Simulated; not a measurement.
# 64-atom supercell of zincblende AlP, part 2 of 3

unnamed code, PAW.

## (3) HSE06 on the final geometry

in.yaml

```yaml
crystal:
  lattice:
    - [10.958099, 0.000000, 0.000000]
    - [0.000000, 10.958099, 0.000000]
    - [0.000000, 0.000000, 10.958099]
  atoms:
    - { symbol: Al, position: [0.000000, 0.000000, 0.000000] }
    - { symbol: Al, position: [0.000000, 0.000000, 0.500000] }
    - { symbol: Al, position: [0.000000, 0.500000, 0.000000] }
    - { symbol: Al, position: [0.000000, 0.500000, 0.500000] }
    - { symbol: Al, position: [0.500000, 0.000000, 0.000000] }
    - { symbol: Al, position: [0.500000, 0.000000, 0.500000] }
    - { symbol: Al, position: [0.500000, 0.500000, 0.000000] }
    - { symbol: Al, position: [0.500000, 0.500000, 0.500000] }
    - { symbol: Al, position: [0.250000, 0.250000, 0.000000] }
    - { symbol: Al, position: [0.250000, 0.250000, 0.500000] }
    - { symbol: Al, position: [0.250000, 0.750000, 0.000000] }
    - { symbol: Al, position: [0.250000, 0.750000, 0.500000] }
    - { symbol: Al, position: [0.750000, 0.250000, 0.000000] }
    - { symbol: Al, position: [0.750000, 0.250000, 0.500000] }
    - { symbol: Al, position: [0.750000, 0.750000, 0.000000] }
    - { symbol: Al, position: [0.750000, 0.750000, 0.500000] }
    - { symbol: Al, position: [0.250000, 0.000000, 0.250000] }
    - { symbol: Al, position: [0.250000, 0.000000, 0.750000] }
    - { symbol: Al, position: [0.250000, 0.500000, 0.250000] }
    - { symbol: Al, position: [0.250000, 0.500000, 0.750000] }
    - { symbol: Al, position: [0.750000, 0.000000, 0.250000] }
    - { symbol: Al, position: [0.750000, 0.000000, 0.750000] }
    - { symbol: Al, position: [0.750000, 0.500000, 0.250000] }
    - { symbol: Al, position: [0.750000, 0.500000, 0.750000] }
    - { symbol: Al, position: [0.000000, 0.250000, 0.250000] }
    - { symbol: Al, position: [0.000000, 0.250000, 0.750000] }
    - { symbol: Al, position: [0.000000, 0.750000, 0.250000] }
    - { symbol: Al, position: [0.000000, 0.750000, 0.750000] }
    - { symbol: Al, position: [0.500000, 0.250000, 0.250000] }
    - { symbol: Al, position: [0.500000, 0.250000, 0.750000] }
    - { symbol: Al, position: [0.500000, 0.750000, 0.250000] }
    - { symbol: Al, position: [0.500000, 0.750000, 0.750000] }
    - { symbol: P, position: [0.125000, 0.125000, 0.125000] }
    - { symbol: P, position: [0.125000, 0.125000, 0.625000] }
    - { symbol: P, position: [0.125000, 0.625000, 0.125000] }
    - { symbol: P, position: [0.125000, 0.625000, 0.625000] }
    - { symbol: P, position: [0.625000, 0.125000, 0.125000] }
    - { symbol: P, position: [0.625000, 0.125000, 0.625000] }
    - { symbol: P, position: [0.625000, 0.625000, 0.125000] }
    - { symbol: P, position: [0.625000, 0.625000, 0.625000] }
    - { symbol: P, position: [0.375000, 0.375000, 0.125000] }
    - { symbol: P, position: [0.375000, 0.375000, 0.625000] }
    - { symbol: P, position: [0.375000, 0.875000, 0.125000] }
    - { symbol: P, position: [0.375000, 0.875000, 0.625000] }
    - { symbol: P, position: [0.875000, 0.375000, 0.125000] }
    - { symbol: P, position: [0.875000, 0.375000, 0.625000] }
    - { symbol: P, position: [0.875000, 0.875000, 0.125000] }
    - { symbol: P, position: [0.875000, 0.875000, 0.625000] }
    - { symbol: P, position: [0.375000, 0.125000, 0.375000] }
    - { symbol: P, position: [0.375000, 0.125000, 0.875000] }
    - { symbol: P, position: [0.375000, 0.625000, 0.375000] }
    - { symbol: P, position: [0.375000, 0.625000, 0.875000] }
    - { symbol: P, position: [0.875000, 0.125000, 0.375000] }
    - { symbol: P, position: [0.875000, 0.125000, 0.875000] }
    - { symbol: P, position: [0.875000, 0.625000, 0.375000] }
    - { symbol: P, position: [0.875000, 0.625000, 0.875000] }
    - { symbol: P, position: [0.125000, 0.375000, 0.375000] }
    - { symbol: P, position: [0.125000, 0.375000, 0.875000] }
    - { symbol: P, position: [0.125000, 0.875000, 0.375000] }
    - { symbol: P, position: [0.125000, 0.875000, 0.875000] }
    - { symbol: P, position: [0.625000, 0.375000, 0.375000] }
    - { symbol: P, position: [0.625000, 0.375000, 0.875000] }
    - { symbol: P, position: [0.625000, 0.875000, 0.375000] }
    - { symbol: P, position: [0.625000, 0.875000, 0.875000] }
kpoints:
  mp_grid: { grid: [1, 1, 1] }
hamiltonian:
  xc: hse06
scf:
  occupations: { method: fermi_dirac, width: 0.01 }
output:
  forces: true
  eigenvalues: true
  populations: true
  eigenstates: { kpoints: [[0, 0, 0]], e_range: [-6.0, 6.0], localisation: true }
```

Log:

```text
Pseudopotentials: kind: paw
Functional definition: HSE06
  parameter a = 0.25
  parameter omega = 0.11/bohr
  exchange = pbe_x - a*pbe_x_sr(omega) + a*exact_x_sr(omega)
  correlation = pbe_c
Crystal: 64 atoms, lattice volume = 1315.848 Å³
Basis set: ecut = 420 eV, 25677 PW (Γ), exchange–correlation on 150×150×150 points (8 copies of the dense FFT grid, shifted against one another)
Bands: 192, of which v1, the nominal top of the filled ones, is band 128 counted from 1 (127 counted from 0)
Symmetry: 768 space group operations
Space group: F-43m (ITA 216), of the structure as read, at distance tolerance 1.1e-4 Å
k-points: 1
Non-local potential: Al, projectors of the file, l = 0: 2, l = 1: 2, l = 2: 1
Non-local potential: P, projectors of the file, l = 0: 2, l = 1: 2, l = 2: 2
PAW form: soft (Blöchl's): semilocal exchange-correlation on the pseudo side does not see the compensation charge
PAW frozen core: Al, regenerated for the run's functional, and the local potential with it (the file was generated under x = pbe(κ = 0.804, μ = 0.2195149727645171), c = pbe(β = 0.06672455060314922))
PAW frozen core: P, regenerated for the run's functional, and the local potential with it (the file was generated under x = pbe(κ = 0.804, μ = 0.2195149727645171), c = pbe(β = 0.06672455060314922))
PAW one-centre angular grid: Al, 110 points (default); XC on 64 Gauss nodes
PAW one-centre angular grid: P, 110 points (default); XC on 64 Gauss nodes
Initial density: superposition of atomic densities (neutral atoms: chi_scale 0, normalization atom), corrected by the library's trained network
Initial wavefunctions: pseudopotential atomic-orbital guess
Functional: x = pbe(κ = 0.804, μ = 0.2195149727645171), c = pbe(β = 0.06672455060314922), warm-up for x = pbe(κ = 0.804, μ = 0.2195149727645171) + 0.25 (exact − pbe) at short range (hse, ω = 0.20786987370883472 Å⁻¹), c = pbe(β = 0.06672455060314922); HSE06 as pw.x's `hse` composes it (authors' and Libxc's form: `xc: wpbeh`)
SCF iter   1: F=—  HF=-41418.663928 eV  |F-HF|=—  |Δ(HF+E_count)|=         —  Δρ=7.27e-4  dr2=6.07e-3  ethr=1.77e-3  ⟨swp⟩=9.0  Hψ=1088  notcnv=0
preconditioner: auto → none  [insulator: Δε(μ)=1.578 eV  Ē_g=8.513 eV  σ=0.010 eV  W_gap=1.00  n_scr=202 (ndim 8)  ℏωp=16.4 eV  f_vac=0.000  D(μ)=0.00/eV (n_scr^D=0)]
SCF iter   2: F=—  HF=-41418.679130 eV  |F-HF|=—  |Δ(HF+E_count)|=   1.52e-2  Δρ=4.35e-4  dr2=1.36e-3  ethr=2.37e-6  ⟨swp⟩=20.0  Hψ=895  notcnv=4
SCF iter   3: F=-41418.680166 eV  HF=-41418.680012 eV  |F-HF|=1.54e-4  |Δ(HF+E_count)|=   8.81e-4  Δρ=1.43e-4  dr2=1.40e-4  ethr=5.29e-7  ⟨swp⟩=3.0  Hψ=334  notcnv=0  defer=6
SCF 1 stopped early in 3 iterations: F = -41418.680166 eV  dr2 = 1.40e-4
Initial density: handed on by an earlier stage of this run
Initial wavefunctions: those handed on with the density
Functional: x = pbe(κ = 0.804, μ = 0.2195149727645171) + 0.25 (exact − pbe) at short range (hse, ω = 0.20786987370883472 Å⁻¹), c = pbe(β = 0.06672455060314922); HSE06 as pw.x's `hse` composes it (authors' and Libxc's form: `xc: wpbeh`)
Exchange kernel: α = 0.2500, screened, ω = 0.2079 Å⁻¹, Wigner–Seitz truncation, v(0) = 946.5969 eV·Å³, q-mesh 1×1×1, nearest image of the exchange supercell L = 10.96 Å, pair-density grid 60×60×60, without the augmentation charges, whose exchange is taken in its separable form (sized by the pseudopotential files, 75×75×75 at the most), smooth part of the exchange summed in real space on grids 48×4 [...]
Frozen-core exchange: fock
SCF iter   1: F=—  HF=-41451.382827 eV  |F-HF|=—  |Δ(HF+E_count)|=         —  Δρ=2.45e-3  dr2=6.69e-2  ethr=5.48e-7  ⟨swp⟩=16.0  Hψ=1190  notcnv=0
preconditioner: auto → none  [insulator: Δε(μ)=2.255 eV  Ē_g=9.847 eV  σ=0.010 eV  W_gap=1.00  n_scr=202 (ndim 8)  ℏωp=16.4 eV  f_vac=0.000  D(μ)=0.00/eV (n_scr^D=0)]
SCF iter   2: F=—  HF=-41451.353054 eV  |F-HF|=—  |Δ(HF+E_count)|=   2.98e-2  Δρ=1.15e-3  dr2=1.74e-2  ethr=5.48e-7  ⟨swp⟩=4.0  Hψ=676  notcnv=0
SCF iter   3: F=—  HF=-41451.420935 eV  |F-HF|=—  |Δ(HF+E_count)|=   6.79e-2  Δρ=4.27e-4  dr2=2.35e-3  ethr=5.48e-7  ⟨swp⟩=7.0  Hψ=713  notcnv=0
iter 4 solved again at ethr=1.07e-8 eV; its pass at ethr=5.48e-7 eV (dr2=2.74e-5 eV) is discarded
SCF iter   4: F=—  HF=-41451.420208 eV  |F-HF|=—  |Δ(HF+E_count)|=   7.27e-4  Δρ=5.76e-5  dr2=1.84e-4  ethr=1.07e-8  ⟨swp⟩=5.0  Hψ=888  notcnv=0
eigensolver tolerance schedule calibrated: the retry pair's looser diagonalisation under-reported the residual by θ = 0.35 (0.21/decade); ethr = c·dr2/N_el runs at the constant in force after the calibration composes with the one it found (an armed cap, an earlier calibration), c = 2.4e-2
SCF iter   5: F=-41451.421761 eV  HF=-41451.421801 eV  |F-HF|=3.98e-5  |Δ(HF+E_count)|=   1.59e-3  Δρ=8.02e-5  dr2=8.38e-5  ethr=3.91e-9  ⟨swp⟩=7.0  Hψ=699  notcnv=0
SCF 2 stopped early in 5 iterations: F = -41451.421761 eV  dr2 = 8.38e-5
hybrid outer 1: dexx = +8.734e-2 eV, tail = 1.95e-4 eV
SCF iter   1: F=—  HF=-41451.421684 eV  |F-HF|=—  |Δ(HF+E_count)|=         —  Δρ=2.17e-5  dr2=1.23e-5  ethr=3.80e-7  ⟨swp⟩=12.0  Hψ=459  notcnv=0
preconditioner: auto → none  [insulator: Δε(μ)=2.286 eV  Ē_g=9.855 eV  σ=0.010 eV  W_gap=1.00  n_scr=202 (ndim 8)  ℏωp=16.4 eV  f_vac=0.000  D(μ)=0.00/eV (n_scr^D=0)]
SCF iter   2: F=—  HF=-41451.421681 eV  |F-HF|=—  |Δ(HF+E_count)|=   2.78e-6  Δρ=1.33e-6  dr2=1.51e-7  ethr=8.13e-10  ⟨swp⟩=4.0  Hψ=556  notcnv=0
SCF iter   3: F=-41451.421682 eV  HF=-41451.421682 eV  |F-HF|=4.15e-8  |Δ(HF+E_count)|=   7.56e-7  Δρ=1.63e-6  dr2=5.30e-8  ethr=2.02e-12  ⟨swp⟩=6.0  Hψ=747  notcnv=0  defer=6
SCF 3 converged in 3 iterations: F = -41451.421682 eV  dr2 = 5.30e-8
hybrid outer 2: dexx = +8.711e-7 eV, tail = 1.13e-7 eV, Δε = 1.76e-3 eV (about 1.37e-4 eV left of the loop's levels)
NSCF: frozen V_eff on 1 k-points
hybrid SCF converged: 2 outer / 8 inner (+3 warm-up), last move |dexx| = 8.71e-7 eV, tail = 1.13e-7 eV
Stability not checked: this state was not tested for a lower state beside it, because the functional holds exact exchange (a hybrid, or Hartree-Fock), whose exchange loop this test does not read (fock_operator; see scf.lower_state_search)
Free energy (F): -41451.421682 eV
Harris-Foulkes:  -41451.421682 eV  (|F-HF|=4.15e-8)
Internal energy: -41451.421682 eV  (E = F + TS)
E sigma→0 (E₀):  -41451.421682 eV
Fermi energy:    5.632272 eV
--- Per-component energies (eV) ---
  E_band       = -90.874005
  E_kinetic    = 3010.654891
  E_local      = -2649.801836  (includes V_loc(G=0)·N_el)
  E_nonlocal   = 1398.902397
  E_hartree    = 816.274542
  E_xc         = -2656.339120
  E_vxc        = -2354.737797  (∫ρ·V_xc dr)
  E_exx        = -380.082349  (= α·E_x^exact, valence–valence)
  E_paw        = -33420.544973  (= ΣΔE_a)
  E_vpaw       = -368.285376  (= ΣTr[D̂ρ^β])
  E_aug_tail   = 0.000033  (compensation charges beyond the density's cutoff)
  E_ewald      = -7566.629261
  E_core_change = -3.856005  (= ΣΔE_core)
  E_smearing   = -0.000000  (= −TS)
  E_closure    = -0.000000  (closes the sum)
  Σ components = -41451.421682   (vs F -41451.421682, Δ=0.00e0)
--- Forces (eV/Å), atoms counted from 1 ---
  atom   1  Al     0.00000000    -0.00000000     0.00000000
  atom   2  Al     0.00000000    -0.00000000    -0.00000000
  atom   3  Al     0.00000000    -0.00000000    -0.00000000
  atom   4  Al     0.00000000    -0.00000000    -0.00000000
  atom   5  Al     0.00000000     0.00000000    -0.00000000
  atom   6  Al     0.00000000    -0.00000000     0.00000000
  atom   7  Al     0.00000000    -0.00000000     0.00000000
  atom   8  Al     0.00000000    -0.00000000    -0.00000000
  atom   9  Al     0.00000000    -0.00000000     0.00000000
  atom  10  Al     0.00000000    -0.00000000     0.00000000
  atom  11  Al     0.00000000    -0.00000000    -0.00000000
  atom  12  Al     0.00000000     0.00000000    -0.00000000
  atom  13  Al     0.00000000     0.00000000     0.00000000
  atom  14  Al     0.00000000    -0.00000000     0.00000000
  atom  15  Al     0.00000000    -0.00000000    -0.00000000
  atom  16  Al     0.00000000    -0.00000000    -0.00000000
  atom  17  Al     0.00000000    -0.00000000     0.00000000
  atom  18  Al     0.00000000     0.00000000     0.00000000
  atom  19  Al     0.00000000    -0.00000000     0.00000000
  atom  20  Al     0.00000000    -0.00000000     0.00000000
  atom  21  Al     0.00000000    -0.00000000     0.00000000
  atom  22  Al     0.00000000    -0.00000000    -0.00000000
  atom  23  Al     0.00000000    -0.00000000     0.00000000
  atom  24  Al     0.00000000    -0.00000000     0.00000000
  atom  25  Al     0.00000000    -0.00000000    -0.00000000
  atom  26  Al     0.00000000    -0.00000000     0.00000000
  atom  27  Al     0.00000000    -0.00000000    -0.00000000
  atom  28  Al     0.00000000    -0.00000000    -0.00000000
  atom  29  Al     0.00000000    -0.00000000     0.00000000
  atom  30  Al     0.00000000    -0.00000000    -0.00000000
  atom  31  Al     0.00000000    -0.00000000    -0.00000000
  atom  32  Al     0.00000000    -0.00000000    -0.00000000
  atom  33  P     -0.00000000     0.00000000    -0.00000000
  atom  34  P      0.00000000     0.00000000     0.00000000
  atom  35  P      0.00000000    -0.00000000     0.00000000
  atom  36  P      0.00000000    -0.00000000     0.00000000
  atom  37  P      0.00000000     0.00000000     0.00000000
  atom  38  P     -0.00000000     0.00000000     0.00000000
  atom  39  P      0.00000000    -0.00000000    -0.00000000
  atom  40  P     -0.00000000    -0.00000000     0.00000000
  atom  41  P     -0.00000000    -0.00000000    -0.00000000
  atom  42  P     -0.00000000    -0.00000000     0.00000000
  atom  43  P      0.00000000    -0.00000000    -0.00000000
  atom  44  P      0.00000000     0.00000000    -0.00000000
  atom  45  P     -0.00000000     0.00000000    -0.00000000
  atom  46  P     -0.00000000    -0.00000000     0.00000000
  atom  47  P      0.00000000    -0.00000000    -0.00000000
  atom  48  P      0.00000000     0.00000000    -0.00000000
  atom  49  P     -0.00000000     0.00000000     0.00000000
  atom  50  P      0.00000000    -0.00000000     0.00000000
  atom  51  P      0.00000000     0.00000000     0.00000000
  atom  52  P      0.00000000    -0.00000000    -0.00000000
  atom  53  P     -0.00000000    -0.00000000     0.00000000
  atom  54  P     -0.00000000     0.00000000    -0.00000000
  atom  55  P     -0.00000000     0.00000000     0.00000000
  atom  56  P     -0.00000000    -0.00000000     0.00000000
  atom  57  P     -0.00000000    -0.00000000    -0.00000000
  atom  58  P     -0.00000000     0.00000000     0.00000000
  atom  59  P     -0.00000000     0.00000000    -0.00000000
  atom  60  P      0.00000000     0.00000000     0.00000000
  atom  61  P      0.00000000     0.00000000    -0.00000000
  atom  62  P      0.00000000     0.00000000    -0.00000000
  atom  63  P     -0.00000000     0.00000000    -0.00000000
  atom  64  P      0.00000000    -0.00000000     0.00000000
  max |Σ_I F_I| component: 5.08e-22 eV/Å
--- Band table (eV) ---
  k-point 0: bands = ["-8.1803", "-7.2137", "-7.2137", "-7.2137", "-7.2137", "-7.2137", "-7.2137", "-6.4765", "-6.4765", "-6.4765", "-6.4765", "-6.4765", "-6.4765", "-6.4765", "-6.4765", "-6.4765", "-6.4765", "-6.4765", "-6.4765", "-6.3455", "-6.3455", "-6.3455", "-6.3455", "-5.6178", "-5.6178", "-5.6178", "-5.5656", "-5.5656", "-5.5656", "-5.5656", "-5.5656", "-5.5656", "-1.5404", "-1.5404", "-1.5404", "-1.5404", "-1.3039", "-1.3039", "-1.3039", "-0.8737", "-0.8737", "-0.8737", "-0.8737", "-0.8737", "-0.8737", "-0.2289", "-0.2289", "-0.2289", "-0.2289", "-0.2289", "-0.2289", "-0.2289", "-0.2289", "-0.2289", "-0.2289", "-0.2289", "-0.2289", "1.0786", "1.0786", "1.0786", "1.0786", "1.0786", "1.0786", "1.3816", "1.3816", "1.3816", "1.3816", "1.3816", "1.3816", "1.4638", "1.4638", "1.4638", "1.4638", "1.4638", "1.4638", "1.4638", "1.4638", "1.4638", "1.4638", "1.4638", "1.4638", "1.4903", "1.4903", "1.4903", "1.4903", "1.4903", "1.4903", "2.2012", "2.2012", "2.2012", "2.2012", "2.2012", "2.2012", "3.1041", "3.1041", "3.1041", "3.1041", "3.1041", "3.1041", "3.1041", "3.1041", "3.1041", "3.1041", "3.1041", "3.1041", "3.5818", "3.5818", "3.5818", "3.5818", "3.5818", "3.5818", "3.5818", "3.5818", "3.5818", "3.5818", "3.5818", "3.5818", "3.6574", "3.6574", "3.6574", "3.6574", "3.6574", "3.6574", "3.6574", "3.6574", "4.4895", "4.4895", "4.4895", "6.7751", "6.7751", "6.7751", "7.7451", "7.7451", "7.7451", "8.1378", "8.1378", "8.1378", "8.1378", "8.1574", "8.1574", "8.1574", "8.1574", "8.1574", "8.1574", "8.6684", "9.1309", "9.1309", "9.1309", "9.1309", "9.1309", "9.1309", "9.1309", "9.1309", "9.1309", "9.1309", "9.1309", "9.1309", "9.4453", "9.4453", "9.4453", "9.4453", "9.4453", "9.4453", "9.6295", "9.6295", "9.6295", "9.6295", "9.6295", "9.6295", "9.9807", "9.9807", "9.9807", "10.2325", "10.2325", "10.2325", "10.2325", "10.2325", "10.2325", "10.2325", "10.2325", "11.4854", "11.4854", "11.4854", "11.4854", "11.4854", "11.4854", "11.5176", "11.5176", "11.5176", "11.5176", "11.5176", "11.5176"]
--- Löwdin populations: 64 sites ---
  site symbol       q [e]
     0     Al      2.5596
     1     Al      2.5596
     2     Al      2.5596
     3     Al      2.5596
     4     Al      2.5596
     5     Al      2.5596
     6     Al      2.5596
     7     Al      2.5596
     8     Al      2.5596
     9     Al      2.5596
    10     Al      2.5596
    11     Al      2.5596
    12     Al      2.5596
    13     Al      2.5596
    14     Al      2.5596
    15     Al      2.5596
    16     Al      2.5596
    17     Al      2.5596
    18     Al      2.5596
    19     Al      2.5596
    20     Al      2.5596
    21     Al      2.5596
    22     Al      2.5596
    23     Al      2.5596
    24     Al      2.5596
    25     Al      2.5596
    26     Al      2.5596
    27     Al      2.5596
    28     Al      2.5596
    29     Al      2.5596
    30     Al      2.5596
    31     Al      2.5596
    32      P      5.3786
    33      P      5.3786
    34      P      5.3786
    35      P      5.3786
    36      P      5.3786
    37      P      5.3786
    38      P      5.3786
    39      P      5.3786
    40      P      5.3786
    41      P      5.3786
    42      P      5.3786
    43      P      5.3786
    44      P      5.3786
    45      P      5.3786
    46      P      5.3786
    47      P      5.3786
    48      P      5.3786
    49      P      5.3786
    50      P      5.3786
    51      P      5.3786
    52      P      5.3786
    53      P      5.3786
    54      P      5.3786
    55      P      5.3786
    56      P      5.3786
    57      P      5.3786
    58      P      5.3786
    59      P      5.3786
    60      P      5.3786
    61      P      5.3786
    62      P      5.3786
    63      P      5.3786
  spilling = 0.007728 (of n_electrons = 256.000000)
```

Wall time 2.7 min (7 threads, shared host); peak memory 5 GiB.

At the Γ point alone the filled levels end at 4.489 eV and the empty ones begin at 6.775 eV, a spacing of 2.29 eV.

Frontier states and how far they spread:

```
level (eV)  spin  filling  atoms sharing it  main element  its share  largest atom
      0.00  both     2.00              49.8             P       0.77             –
      0.00  both     2.00              49.8             P       0.77             –
      0.00  both     2.00              49.8             P       0.77             –
      2.29  both     0.00              59.4            Al       0.63             –
      2.29  both     0.00              59.4            Al       0.63             –
      2.29  both     0.00              59.5            Al       0.63             –
```

The forces are under 0.005 eV/Å at this level too; no stress was asked, so this says nothing of the cell.

(Continued in part 3 of 3.)
